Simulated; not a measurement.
The calculation used an electronic-structure code, DFT PBE, scalar-relativistic, plane waves, PAW. All cells share a 420 eV cutoff and Γ-centred k meshes spaced at most about 0.3 Å⁻¹ (about 0.25 or finer for metals, 2π included). No spin polarisation in the final relaxations.

Each of these unrelaxed guesses is relaxed in cell and atoms within its symmetry. A guess keeps its type if space group and coordination stay and the shape of the cell changes little (axis ratios within about 15 %, angles within 6°); the volume may change.

1. In3P

```
In P
1.0
     1.76696   -2.51302    0.00000
     1.76696    2.51302    0.00000
     0.00000    0.00000   10.05004
In P
3 1
Direct
  0.50000 0.50000 0.75072
  0.00000 0.00000 0.50000
  0.50000 0.50000 0.24928
  0.00000 0.00000 0.00000
```

2. HgH3

```
Hg H
1.0
     2.84652    0.00000    0.00000
    -1.42326    2.46516    0.00000
     0.00000    0.00000    8.98161
Hg H
1 3
Direct
  0.00000 0.00000 0.00000
  0.00000 0.00000 0.50000
  0.66667 0.33333 0.25576
  0.66667 0.33333 0.74424
```

3. TiSn2O6 (collinear spin from parallel moments)

```
Ti Sn O
1.0
     4.32213   -2.49538    0.00000
     4.32213    2.49538    0.00000
     0.00000    0.00000    5.78498
Ti Sn O
1 2 6
Direct
  0.45300 0.54700 0.00000
  0.00000 0.45300 0.33333
  0.54700 0.00000 0.66667
  0.40800 0.89500 0.88167
  0.69700 0.40800 0.21500
  0.89500 0.69700 0.54833
  0.30300 0.10500 0.45167
  0.10500 0.59200 0.11833
  0.59200 0.30300 0.78500
```

4. Al2GaSb3

```
Al Ga Sb
1.0
     4.57813    0.00000    0.00000
    -2.28906    3.96478    0.00000
     0.00000    0.00000    7.58371
Al Ga Sb
2 1 3
Cartesian
  0.0000 2.6432 5.5398
  0.0000 2.6432 1.9858
  0.0000 0.0000 4.0620
  2.2891 1.3216 3.6236
  2.2891 1.3216 0.3378
  0.0000 0.0000 7.2021
```

Q: Which keep their type?

A: Guess 3 keeps its type.

| guess | kept | start group | end group | V start (Å³/atom) | V end | b/a and c/a, end over start | nearest neighbours start | nearest neighbours end |
| --- | --- | --- | --- | --- | --- | --- | --- | --- |
| 1 | no | Cmmm | Cmmm | 22.3 | 24.4 | 0.71, 0.54 | In 8, P 8 | In 7/14, P 8 |
| 2 | no | P-6m2 | P-6m2 | 15.8 | 24.2 | 1.00, 0.22 | H 12, Hg 12 | H 1/2, Hg 2 |
| 3 | yes | C2 | C2 | 13.9 | 19.2 | 0.96, 0.95 | O 2, Sn 4, Ti 4 | O 2, Sn 4, Ti 4 |
| 4 | no | P3m1 | P3m1 | 22.9 | 24.6 | 1.00, 1.40 | Al 9/13, Ga 6, Sb 3/6/7 | Al 7, Ga 6, Sb 6 |

Neighbours count within 15 % of an atom's shortest distance; end groups are read at 0.02 Å (0.05 Å in metals).

Weakly bound directions are ill-defined at this level, which has no dispersion term (HgH3 P-6m2). Spin–orbit coupling, which can matter for Hg and Sb, is left out. A magnetic state wasn't ruled out in cells without spin, among them HgH3 P-6m2. Cells relaxed within their symmetry can be saddle points.

In counts of neighbours, a slash parts the counts of unlike sites.

Time and hardware: 4 of the runs behind this (PBE cell relaxation; inputs of 4 to 9 atoms) needed 37 s to 5.5 min of wall time each, on 1 to 4 threads of Arm Neoverse V2 or Intel Xeon Platinum 8488C (Sapphire Rapids). Launch command of the longest: `dft run input.yaml --threads 1 --pin off --max-ram 2560MiB --backend cpu --events-out ev --progress --plain --runs-dir out`. The hosts were shared, and the program was a development build.
